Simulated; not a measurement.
## LuSb, one cell by several methods

```
CELL_PARAMETERS angstrom
0.00000 3.04640 3.04640
3.04640 0.00000 3.04640
3.04640 3.04640 0.00000
ATOMIC_POSITIONS crystal
Lu 0.00000 0.00000 0.00000
Sb 0.50000 0.50000 0.50000
```

Atom numbers follow the list: Lu1, Sb2.

Conventional cell: a = 6.093 Å, b = 6.093 Å, c = 6.093 Å, α = 90.00°, β = 90.00°, γ = 90.00°. Lu (atom 1) is surrounded by 6 Sb at 3.05 Å. Around Sb (atom 2) lie 6 Lu at 3.05 Å.

The cell was built from the rocksalt type and relaxed in the same program, and has space group Fm-3m; it needn't be a known or the stable phase.

Spin–orbit coupling is left out, though it moves levels of the heavy atoms by tenths of an eV or more.

All numbers are computed: DFT, r2SCAN, PAW with the program's default frozen-core files, scalar-relativistic; DFT, r2SCAN, all-electron LAPW, scalar-relativistic.

For PAW: a Γ-centred 9×9×9 k mesh, Fermi–Dirac smearing of 0.05 eV, cutoff 500 eV, no spin polarisation; the PAW files were made with PBE, and the program remakes their frozen cores for this functional. LAPW targets a basis error of 0.5 meV/atom. The runs share mesh, smearing and spin set-up. Plane-wave (PAW) pressures include the program's estimate of the Pulay term.

Stress and pressure are positive in compression.

Levels count from the Fermi level.

```json
{"quantity": "pressure (GPa)", "PAW": "-0.54", "LAPW": "-0.54"}
{"quantity": "highest filled level at X (eV)", "PAW": "-0.315", "LAPW": "-0.314"}
{"quantity": "lowest empty level at X (eV)", "PAW": "1.974", "LAPW": "1.976"}
{"quantity": "highest filled level at U (eV)", "PAW": "-1.647", "LAPW": "-1.646"}
{"quantity": "lowest empty level at U (eV)", "PAW": "1.102", "LAPW": "1.103"}
```

PAW's pressure differs from the LAPW value by about 0.01 GPa or less.

Cost: of two timed runs behind this (inputs of 2 atoms), the shorter took 24 s of wall time and the longer 43 s, on one thread (processor not recorded). The program was a development build.
